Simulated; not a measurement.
Below is a relaxed structure of Ti₂SiN₃. The cell was found from a structure generator's guess, not taken from experiment.

The calculation used an electronic-structure code, DFT PBE, scalar-relativistic, plane waves, PAW. Cutoff 420 eV, Γ-centred mesh, Gaussian smearing, no spin polarisation.

```yaml
crystal:
  lattice:
    - [-1.46069, 1.46069, 6.34715]
    - [1.46069, -1.46069, 6.34715]
    - [1.46069, 1.46069, -6.34715]
  atoms:
    - { symbol: Ti, position: [0.67569, 0.67569, 0.00000] }
    - { symbol: Ti, position: [0.32431, 0.32431, 0.00000] }
    - { symbol: Si, position: [0.00000, 0.00000, 0.00000] }
    - { symbol: N, position: [0.85637, 0.85637, 0.00000] }
    - { symbol: N, position: [0.50000, 0.50000, 0.00000] }
    - { symbol: N, position: [0.14363, 0.14363, 0.00000] }
```

The zero of energy is the elements' standard structures at the same level (N₂ as a molecule); no fitted shifts are applied.

(1) What space group does it have?

(2) How far does it lie from the elements in energy?

(3) Is it a metal?

## Answers

(1) I4/mmm (No. 139), with Ti and Si ordered on rock salt sites. Conventional cell: a = 2.921 Å, c = 12.694 Å. Ti has 6 N at 2.11–2.29 Å and 8 Ti at 2.80–2.92 Å; Si has 2 N at 1.82 Å and 4 N at 2.07 Å; around N on a site of symmetry 4mm lie 1 Si at 1.82 Å, 4 Ti at 2.11 Å and 1 Ti at 2.29 Å; N on a site of symmetry 4/mmm is surrounded by 4 Si at 2.07 Å and 2 Ti at 2.23 Å.

(2) −1.11 eV/atom.

(3) Yes, bands cross the Fermi level on the 18×18×18 mesh.

The last run used an 18×18×18 mesh for its 6-atom cell and Gaussian smearing of 0.10 eV. A structure relaxed within its symmetry needn't be a true minimum. Another cell of Ti2SiN3 relaxed alike, in P-3m1, lies 52 meV/atom lower, so this cell isn't the stable form at this level.

Wall time of the runs with 6 atoms in the input, where recorded: PBE single point, 17 s; PBE cell relaxation (3 runs), 29 s to 2.2 min each. They ran on one thread of Intel Xeon Platinum 8488C (Sapphire Rapids). Launch command: `dft run input.yaml --threads 1 --pin off --max-ram 2560MiB --backend cpu --events-out ev --progress --plain --runs-dir out`. The times give a sense of scale, and aren't a controlled comparison. The hosts were shared, so the times are rough. The program was a development build.
